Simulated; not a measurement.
**Two states of CrHgF₆**

```
F Cr Hg
1.0
     5.13685    0.00000    0.00000
    -0.16367   -5.54783    0.00000
     0.00000    0.00000   15.22946
F Cr Hg
6 1 1
Direct
  0.00188 0.58089 0.13495
  0.53041 0.44758 0.22037
  0.49056 0.65736 0.06552
  0.36141 0.88068 0.22127
  0.82959 0.01013 0.14053
  0.33625 0.15475 0.03527
  0.70476 0.72994 0.17580
  0.14125 0.21766 0.16838
```

The numbers come from plane-wave PAW DFT: r2SCAN, with U_eff = 2.2 eV on Cr d (all-electron-ortho-atomic projectors), 500 eV, 4×3×1 (shifted by 0, 0.5, 0 steps) k points, fermi-dirac occupations (width 0.1 eV). Nothing was relaxed.

State A: F6 down, Cr7 up (collinear spin). State B: no moments (no spin polarisation).

Task: Compare the two self-consistent states.

Result: State A is lower by 345.4 meV an atom at zero smearing; in free energy at this smearing B lies +340.9 meV an atom from A.

```csv
state,free energy (meV/atom),largest moment in a small sphere (μB),net moment (μB/cell),gap on mesh (eV),pressure (GPa),largest force (eV/Å)
A,0.0,2.22,2.00,0.10 (under the smearing),-0.5,6.47
B,340.9,0.00,0.00,0.35,-1.7,7.21
```

Origin: a slab in vacuum, so it need not be a known compound. Caveats: the exchange-correlation potential is rough where the density is thin; another magnetic order, which this cell may not hold, can open a gap; the k mesh is coarse if the cell is a metal; atoms or cell far from equilibrium; stress is the mean over slab and vacuum; an odd or shifted mesh can miss the band edges, so this level's true gap may be smaller; no spin-orbit coupling, which can shift this gap by tenths of an eV.

Timing: of two timed runs behind this (inputs of 8 atoms), the shorter needed 71 s of wall time and the longer 3.3 min, on one thread (processor not recorded). The program was a development build.
